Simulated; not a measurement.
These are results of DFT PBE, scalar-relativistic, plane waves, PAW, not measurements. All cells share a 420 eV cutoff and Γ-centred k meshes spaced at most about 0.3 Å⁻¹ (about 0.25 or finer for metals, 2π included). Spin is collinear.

Each guess is relaxed in cell and atoms at zero pressure, on a coarse mesh first where it starts far from rest and then on a converged one. The steps can't lower the symmetry of the start, but it can rise. Energies are static (0 K, no zero-point motion).

Two unrelaxed guesses for BaO₃:

A.

```
CELL_PARAMETERS angstrom
0.00000 2.96239 2.96239
2.96239 0.00000 2.96239
2.96239 2.96239 0.00000
ATOMIC_POSITIONS crystal
Ba 0.00000 0.00000 0.00000
O 0.25000 0.25000 0.25000
O 0.75000 0.75000 0.75000
O 0.50000 0.50000 0.50000
```

B.

```
CELL_PARAMETERS angstrom
4.31909 0.00000 0.00000
0.00000 4.31909 0.00000
0.00000 0.00000 3.52395
ATOMIC_POSITIONS crystal
Ba 0.50000 0.50000 0.50000
O 0.00000 0.50000 0.00000
O 0.50000 0.00000 0.00000
O 0.00000 0.00000 0.50000
```

**Question.** Which guess leads to the lower structure, and by how much?

**Answer.** A ends lower, by 64 meV/atom. A: Fm-3m at 13.0 Å³/atom → Fm-3m (BiF3 (D0_3) type) at 15.6 Å³/atom; B: P4/mmm at 16.4 Å³/atom → Pm-3m at 16.0 Å³/atom. Counting O atoms around Ba (those within 1.25 times the shortest such distance or 1.15 times the sum of covalent radii; a plus sign parts nearer from farther groups), the end of A has Ba 8+6 and the end of B has Ba 12. End of A. Conventional cell: a = 6.301 Å. Around Ba lie 8 O at 2.73 Å and 6 O at 3.15 Å; O on a site of symmetry -43m is surrounded by 4 Ba at 2.73 Å, 4 O at 2.73 Å and 6 O at 3.15 Å; O on a site of symmetry m-3m is surrounded by 8 O at 2.73 Å and 6 Ba at 3.15 Å. End of B. Conventional cell: a = 4.002 Å. Ba has 12 O at 2.83 Å; O is surrounded by 4 Ba at 2.83 Å and 8 O at 2.83 Å.

Ends held by symmetry can be saddle points. Neither end is the lowest form computed: that has space group Cmmm (No. 65) and lies 0.50 eV/atom below the better end. The magnetic state reached may not be the lowest. Some candidate types were left out of the draw beforehand, so a known form may be missing.
